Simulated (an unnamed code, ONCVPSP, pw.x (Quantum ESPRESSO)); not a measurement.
## Si: does the ONCV potential hold in the solid?

- Element: Si (Z = 14)
- Generator: ONCVPSP 4.0.1.1 (patched build)
- Type: optimised norm-conserving Vanderbilt (ONCV)
- Functional: PBE
- Relativity: scalar-relativistic
- Frozen core: [Ne]
- Valence charge: 4
- Reference configuration: 3s2 3p2
- Partial waves: 3s: rc 1.55 bohr, ncon 3, nbas 6, qcut 5 1/bohr, 2 projectors, debl 2 Ha; 3p: rc 1.65 bohr, ncon 4, nbas 9, qcut 5.2 1/bohr, 2 projectors, debl 3.9 Ha; d scattering state at 0.09 Ha: rc 1.50 bohr, ncon 4, nbas 9, qcut 6.1 1/bohr, 3 projectors, debl 2.1 Ha
- Local potential: polynomial inside 1.34 bohr (lpopt 3, dvloc0 0 Ha)
- Core correction: Teter function, fcfact 3.5, rcfact 1.6

Crystal test: diamond Si in pw.x 7.5, no spin, 8³ k-points, Fermi–Dirac smearing 0.01 Ry, cutoffs 50/200 Ry. The reference is all-electron LAPW (unnamed code) with the same functional, mesh and smearing; V0 and B0 come from Birch–Murnaghan fits to the pressures at five volumes. Errors are pseudo minus all-electron; Δ is the rms difference of the E(V) curves that follow from these fits, minima aligned, over ±6 % about the mean V0. Mesh and smearing are coarse, so the numbers serve the comparison and aren't converged zero-temperature values; the lattice is a test structure that the element need not adopt.

```csv
V (Å³/atom),P all-electron (GPa),P pseudo (GPa)
19.440,5.01,4.59
19.951,2.31,1.88
20.463,-0.05,-0.49
20.975,-2.12,-2.56
21.486,-3.93,-4.38
```

All-electron: a0 = 5.469 Å (V0 = 20.45 Å³/atom), B0 = 88.5 GPa.

Pseudopotential: mean pressure error (GPa): -0.43; a0 (Å): 5.460; a0 error (%): -0.16; B0 error (%): +2.5; Δ (meV/atom): 1.9.

**Question.** At the middle volume, how do free energy and pressure move when the wave cutoff is lowered (ecutrho kept at four times it)?

**Answer.**

| cutoff (Ry) | shift of F (meV/atom) | shift of P (GPa) |
| --- | --- | --- |
| 22 | +12.1 | -0.16 |
| 30 | +2.7 | -0.04 |
| 40 | +0.4 | +0.00 |

Input at the middle volume:

```
&control
  calculation='scf', prefix='x', pseudo_dir='./', outdir='./tmp', tstress=.true., disk_io='low'
/
&system
  ibrav=0, nat=2, ntyp=1, ecutwfc=50, ecutrho=200, nbnd=11,
  occupations='smearing', smearing='fd', degauss=0.01
/
&electrons
  conv_thr=1e-09, mixing_beta=0.4, electron_maxstep=70
/
ATOMIC_SPECIES
Si 1.0 Si.UPF
CELL_PARAMETERS angstrom
  0.00000000 2.73520428 2.73520428
  2.73520428 0.00000000 2.73520428
  2.73520428 2.73520428 0.00000000
ATOMIC_POSITIONS crystal
Si 0.0000 0.0000 0.0000
Si 0.2500 0.2500 0.2500
K_POINTS automatic
8 8 8 0 0 0
```

```bash
pw.x < Si.scf.in > Si.scf.out
```

Lines of the output:

```
Message from routine setup:
     using ibrav=0 with symmetry is DISCOURAGED, use correct ibrav instead
     lattice parameter (alat)  =       7.3098  a.u.
     unit-cell volume          =     276.1823 (a.u.)^3
     number of electrons       =         8.00
     number of Kohn-Sham states=           11
     kinetic-energy cutoff     =      50.0000  Ry
     charge density cutoff     =     200.0000  Ry
     scf convergence threshold =      1.0E-09
     Exchange-correlation= PBE
     number of k points=    29  Fermi-Dirac smearing, width (Ry)=  0.0100
     iteration #  1     ecut=    50.00 Ry     beta= 0.40
     total energy              =     -17.55135135 Ry
     estimated scf accuracy    <       0.05502997 Ry
     iteration #  2     ecut=    50.00 Ry     beta= 0.40
     total energy              =     -17.54867827 Ry
     estimated scf accuracy    <       0.01531309 Ry
     iteration #  3     ecut=    50.00 Ry     beta= 0.40
     total energy              =     -17.54938910 Ry
     estimated scf accuracy    <       0.00020127 Ry
     iteration #  4     ecut=    50.00 Ry     beta= 0.40
     c_bands:  1 eigenvalues not converged
     total energy              =     -17.54940464 Ry
     estimated scf accuracy    <       0.00000199 Ry
     iteration #  5     ecut=    50.00 Ry     beta= 0.40
     total energy              =     -17.54940539 Ry
     estimated scf accuracy    <       0.00000014 Ry
     iteration #  6     ecut=    50.00 Ry     beta= 0.40
     total energy              =     -17.54940542 Ry
     estimated scf accuracy    <       0.00000001 Ry
     iteration #  7     ecut=    50.00 Ry     beta= 0.40
     the Fermi energy is     6.2757 ev
!    total energy              =     -17.54940543 Ry
     estimated scf accuracy    <          3.0E-10 Ry
     smearing contrib. (-TS)   =      -0.00027751 Ry
     The total energy is F=E-TS. E is the sum of the following terms:
     one-electron contribution =       4.97192158 Ry
     hartree contribution      =       1.11183538 Ry
     xc contribution           =      -6.95803077 Ry
     ewald contribution        =     -16.67485410 Ry
     convergence has been achieved in   7 iterations
          total   stress  (Ry/bohr**3)                   (kbar)     P=       -4.90
```

The run at the middle volume (29 k-points, 7 iterations) took about 5.1 s on one core of a shared host (Intel(R) Xeon(R) 6975P-C, 192 threads, 756 GiB, load 25).
